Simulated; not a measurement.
A relaxed cell of SiGe₂N is given with its symmetry left out. The cell was found from a structure generator's guess, not taken from experiment.

The calculation used an electronic-structure code, DFT PBE, scalar-relativistic, plane waves, PAW. Cutoff 420 eV, Γ-centred mesh, Gaussian smearing, no spin polarisation.

```cif
data_structure
_symmetry_space_group_name_H-M 'P 1'
_symmetry_Int_Tables_number 1
_cell_length_a 5.1327
_cell_length_b 3.5214
_cell_length_c 7.9836
_cell_angle_alpha 90.000
_cell_angle_beta 97.338
_cell_angle_gamma 90.000
_cell_volume 143.12
loop_
_atom_site_label
_atom_site_type_symbol
_atom_site_fract_x
_atom_site_fract_y
_atom_site_fract_z
_atom_site_occupancy
Si1 Si 0.43692 0.50000 0.77815 1
Si2 Si 0.51719 0.50000 0.25604 1
Ge1 Ge 0.76810 0.00000 0.78184 1
Ge2 Ge 0.80829 0.00000 0.23785 1
Ge3 Ge 0.18525 0.50000 0.01159 1
Ge4 Ge 0.24468 0.50000 0.48345 1
N1 N 0.97061 0.00000 0.02526 1
N2 N 0.06896 0.00000 0.42581 1
```

The zero of energy is the elements' standard structures at the same level (N₂ as a molecule); no fitted shifts are applied.

Question: What space group does it have?

Answer: Pm (No. 6). Conventional cell: a = 5.133 Å, b = 3.521 Å, c = 7.984 Å, β = 97.3°. Si on its first site is surrounded by 4 Ge at 2.40–2.44 Å; Si on its second site has 4 Ge at 2.33–2.43 Å; Ge on its first site is surrounded by 1 N at 2.08 Å and 2 Si at 2.44 Å; around N on its first site lie 4 Ge at 1.98–2.09 Å; 4 more sites not described.

Question: How far does it lie from the elements in energy?

Answer: +0.37 eV/atom. It can't be a ground state, since the elements alone are lower.

Question: Is it a metal?

Answer: There is no gap on the 8×12×6 mesh, but valence and conduction bands overlap by only 0.29 eV, so at this level it is a semimetal.

The last run used an 8×12×6 mesh (in the run's order of axes) for its 8-atom cell and Gaussian smearing of 0.10 eV. The zero gap may come from the functional, which often closes small gaps, or the cell may be a true semimetal. This cell was reached by moving the atoms of another relaxed cell at random and relaxing again, last within the group found; it had no such test of its own.

Wall times with 8 atoms in the input, where recorded: PBE single point, 8.4 s; PBE cell relaxation (2 runs), 61 s to 8 min each. They ran on one thread of Intel Xeon 6975P-C (Granite Rapids). Launch command: `dft run input.yaml --threads 1 --pin off --max-ram 2560MiB --backend cpu --events-out ev --progress --plain --runs-dir out`. This isn't a like-for-like benchmark. The hosts were shared, so the times are rough. The program was a development build.
